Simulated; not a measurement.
AgSbO3: modes against the lattice constant

These are results of DFT PBEsol, scalar-relativistic, plane waves, PAW, not measurements. Settings: 420 eV plane-wave cutoff, Γ-centred 10×10×10 mesh, Fermi-Dirac smearing of 0.15 eV. No spin polarisation. Phonons by linear response, acoustic sum rule imposed.

The cell is fixed (symmetry leaves no force on the atoms) and stands under 0.5 GPa:
```cif
data_structure
_symmetry_space_group_name_H-M 'Pm-3m'
_symmetry_Int_Tables_number 221
_cell_length_a 3.9374
_cell_length_b 3.9374
_cell_length_c 3.9374
_cell_angle_alpha 90.000
_cell_angle_beta 90.000
_cell_angle_gamma 90.000
_cell_volume 61.04
loop_
_atom_site_label
_atom_site_type_symbol
_atom_site_symmetry_multiplicity
_atom_site_Wyckoff_symbol
_atom_site_fract_x
_atom_site_fract_y
_atom_site_fract_z
_atom_site_occupancy
Ag1 Ag 1 a 0.00000 0.00000 0.00000 1
Sb1 Sb 1 b 0.50000 0.50000 0.50000 1
O1 O 3 c 0.50000 0.50000 0.00000 1
```

Its imaginary modes show that this cell, the ideal cubic perovskite prototype, isn't a minimum of the energy. In a metal, frequencies and elastic constants depend on the k mesh and the smearing, soft modes and shear constants most. Spin–orbit coupling is left out, which matters for heavy elements. A semilocal functional can close a gap that the real compound has.

How do the optical zone-centre modes (counted from the lowest optical one, degenerate ones once; i marks imaginary ones) of this metal change over a = 3.846, 3.937 and 4.007 Å?

## Answers

```tsv
a (Å)	3.846	3.937	4.007
pressure (GPa)	14.6	0.5	-6.9
mode 1 (cm⁻¹)	68i	65i	68i
mode 4 (cm⁻¹)	99	65	19
mode 7 (cm⁻¹)	178	175	170
mode 10 (cm⁻¹)	842	717	627
```

Cost: 3 runs of about 40 core-minutes in all, on Arm Neoverse N1 (shared hosts).